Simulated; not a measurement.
Steps from a short run of molecular dynamics on a 2×2×2 supercell (16 atoms) of CdS (rocksalt), relaxed with r2SCAN; forces from PBEsol, 2×2×2 mesh, Fermi-Dirac smearing of 0.069 eV, a Langevin thermostat at fixed volume, set at 800 K. Classical nuclei, no spin polarisation; a few dozen steps show the first response, not equilibrium. The structure comes from a prototype and may be hypothetical.

Cell vectors in Å:
```
0.0000 5.4536 5.4536
5.4536 0.0000 5.4536
5.4536 5.4536 0.0000
```

Problem. At 6 fs the positions in Å are
```
Cd   0.005   0.000  -0.014
S    2.698   2.737   2.745
Cd   2.708   2.719  -0.018
S    5.434   5.457   2.766
Cd   2.726  -0.017   2.732
S    5.476   2.687   5.457
Cd   5.496   2.742   2.723
S    8.180   5.472   5.477
Cd  -0.004   2.708   2.726
S    2.681   5.467   5.438
Cd   2.743   5.467   2.734
S    5.416   8.186   5.430
Cd   2.720   2.738   5.465
S    5.494   5.468   8.206
Cd   5.448   5.457   5.442
S    8.179   8.174   8.164
```
What are the forces, and how far does the free energy (smearing included) lie above that of step 0, with the atoms on their sites?

Solution. 1.7 meV an atom; forces in eV/Å:
```
Cd  -0.100  -0.046   0.039
S    0.089  -0.191   0.123
Cd   0.058   0.081   0.146
S    0.021  -0.190   0.062
Cd   0.077   0.150   0.019
S    0.069   0.137   0.051
Cd  -0.227  -0.077  -0.022
S    0.042  -0.011  -0.110
Cd   0.098   0.111  -0.022
S    0.137  -0.136   0.190
Cd  -0.062  -0.140  -0.053
S   -0.162   0.047   0.088
Cd   0.003  -0.035  -0.137
S   -0.143   0.085  -0.358
Cd   0.015  -0.021   0.137
S    0.088   0.237  -0.152
```

Problem. At 12 fs the positions in Å are
```
Cd   0.011  -0.004  -0.024
S    2.669   2.743   2.759
Cd   2.692   2.710  -0.039
S    5.414   5.460   2.808
Cd   2.730  -0.031   2.741
S    5.499   2.664   5.443
Cd   5.539   2.750   2.720
S    8.171   5.495   5.487
Cd  -0.012   2.694   2.731
S    2.643   5.470   5.425
Cd   2.754   5.481   2.744
S    5.380   8.193   5.422
Cd   2.711   2.746   5.473
S    5.541   5.485   8.229
Cd   5.439   5.458   5.431
S    8.167   8.172   8.154
```
What are the forces, and how far does the free energy (smearing included) lie above that of step 0, with the atoms on their sites?

Solution. 6.2 meV an atom; forces in eV/Å:
```
Cd  -0.229  -0.059   0.074
S    0.119  -0.335   0.133
Cd   0.115   0.145   0.296
S    0.007  -0.257  -0.019
Cd   0.109   0.290   0.021
S    0.021   0.224   0.115
Cd  -0.459  -0.114  -0.039
S    0.096  -0.006  -0.198
Cd   0.193   0.186  -0.065
S    0.293  -0.246   0.411
Cd  -0.080  -0.282  -0.123
S   -0.248   0.059   0.182
Cd   0.018  -0.064  -0.266
S   -0.283   0.068  -0.595
Cd   0.045  -0.031   0.287
S    0.281   0.421  -0.213
```

Problem. At 21 fs the positions in Å are
```
Cd   0.019  -0.013  -0.022
S    2.642   2.742   2.756
Cd   2.686   2.699  -0.063
S    5.372   5.459   2.872
Cd   2.726  -0.043   2.749
S    5.545   2.650   5.417
Cd   5.588   2.757   2.713
S    8.147   5.519   5.481
Cd  -0.026   2.675   2.738
S    2.586   5.469   5.399
Cd   2.757   5.504   2.754
S    5.334   8.172   5.400
Cd   2.694   2.763   5.480
S    5.600   5.517   8.248
Cd   5.427   5.465   5.424
S    8.169   8.182   8.137
```
What are the forces, and how far does the free energy (smearing included) lie above that of step 0, with the atoms on their sites?

Solution. 16.4 meV an atom; forces in eV/Å:
```
Cd  -0.467  -0.041   0.065
S    0.115  -0.455   0.152
Cd   0.146   0.222   0.458
S    0.047  -0.349  -0.331
Cd   0.139   0.459   0.031
S   -0.189   0.332   0.239
Cd  -0.715  -0.131  -0.030
S    0.272   0.026  -0.243
Cd   0.346   0.267  -0.174
S    0.497  -0.395   0.706
Cd  -0.074  -0.456  -0.249
S   -0.242   0.150   0.313
Cd   0.078  -0.125  -0.440
S   -0.506   0.016  -0.769
Cd   0.092  -0.110   0.545
S    0.461   0.591  -0.274
```

Problem. At 30 fs the positions in Å are
```
Cd   0.027  -0.019  -0.008
S    2.639   2.733   2.762
Cd   2.686   2.689  -0.080
S    5.334   5.470   2.917
Cd   2.713  -0.041   2.752
S    5.600   2.643   5.432
Cd   5.611   2.763   2.696
S    8.136   5.553   5.457
Cd  -0.044   2.645   2.735
S    2.548   5.467   5.385
Cd   2.743   5.524   2.761
S    5.303   8.144   5.365
Cd   2.665   2.782   5.479
S    5.647   5.547   8.261
Cd   5.417   5.480   5.419
S    8.162   8.228   8.140
```
What are the forces, and how far does the free energy (smearing included) lie above that of step 0, with the atoms on their sites?

Solution. 27.4 meV an atom; forces in eV/Å:
```
Cd  -0.695  -0.002   0.007
S    0.198  -0.469   0.118
Cd   0.198   0.291   0.570
S    0.021  -0.504  -0.649
Cd   0.173   0.597   0.035
S   -0.457   0.425   0.296
Cd  -0.902  -0.146   0.057
S    0.396   0.031  -0.131
Cd   0.474   0.387  -0.295
S    0.695  -0.509   0.887
Cd   0.021  -0.529  -0.368
S   -0.223   0.305   0.403
Cd   0.157  -0.181  -0.506
S   -0.708  -0.004  -0.843
Cd   0.146  -0.249   0.800
S    0.505   0.558  -0.381
```

Problem. At 36 fs the positions in Å are
```
Cd   0.026  -0.015   0.003
S    2.654   2.721   2.770
Cd   2.691   2.691  -0.090
S    5.311   5.475   2.928
Cd   2.700  -0.037   2.761
S    5.626   2.638   5.454
Cd   5.627   2.762   2.684
S    8.122   5.586   5.431
Cd  -0.055   2.625   2.731
S    2.526   5.474   5.387
Cd   2.727   5.534   2.765
S    5.285   8.128   5.339
Cd   2.648   2.790   5.475
S    5.663   5.567   8.250
Cd   5.409   5.478   5.413
S    8.167   8.271   8.143
```
What are the forces, and how far does the free energy (smearing included) lie above that of step 0, with the atoms on their sites?

Solution. 32.1 meV an atom; forces in eV/Å:
```
Cd  -0.796  -0.015  -0.063
S    0.216  -0.399   0.073
Cd   0.187   0.295   0.629
S   -0.027  -0.616  -0.784
Cd   0.198   0.701  -0.013
S   -0.560   0.487   0.296
Cd  -1.000  -0.141   0.100
S    0.468  -0.034   0.018
Cd   0.574   0.460  -0.360
S    0.792  -0.580   0.897
Cd   0.111  -0.554  -0.396
S   -0.174   0.429   0.442
Cd   0.190  -0.151  -0.518
S   -0.783  -0.016  -0.805
Cd   0.153  -0.302   0.922
S    0.450   0.435  -0.440
```

Problem. At 39 fs the positions in Å are
```
Cd   0.023  -0.013   0.010
S    2.660   2.708   2.779
Cd   2.696   2.693  -0.097
S    5.300   5.480   2.927
Cd   2.693  -0.036   2.765
S    5.637   2.641   5.466
Cd   5.635   2.764   2.679
S    8.116   5.607   5.416
Cd  -0.060   2.615   2.725
S    2.524   5.475   5.391
Cd   2.719   5.536   2.764
S    5.276   8.124   5.325
Cd   2.638   2.798   5.472
S    5.669   5.575   8.239
Cd   5.407   5.477   5.412
S    8.175   8.287   8.145
```
What are the forces, and how far does the free energy (smearing included) lie above that of step 0, with the atoms on their sites?

Solution. 33.1 meV an atom; forces in eV/Å:
```
Cd  -0.793  -0.004  -0.107
S    0.230  -0.330   0.024
Cd   0.164   0.292   0.658
S   -0.049  -0.690  -0.803
Cd   0.213   0.741  -0.041
S   -0.577   0.490   0.268
Cd  -1.026  -0.148   0.118
S    0.491  -0.086   0.106
Cd   0.620   0.504  -0.379
S    0.774  -0.593   0.874
Cd   0.150  -0.567  -0.393
S   -0.145   0.476   0.476
Cd   0.206  -0.144  -0.515
S   -0.795  -0.005  -0.757
Cd   0.152  -0.317   0.937
S    0.385   0.383  -0.465
```

Timing: the PBEsol dynamics run behind this (16 atoms in its input) needed 2.1 min (wall time) on 4 threads of Arm Neoverse V1, with a peak memory of 1.3 GiB. Command: `dft run input.yaml --threads 4 --pin off --max-ram 3686MiB --backend cpu --events-out ev --progress --plain --runs-dir out`. The host was shared, so the time is rough. The program was a development build.
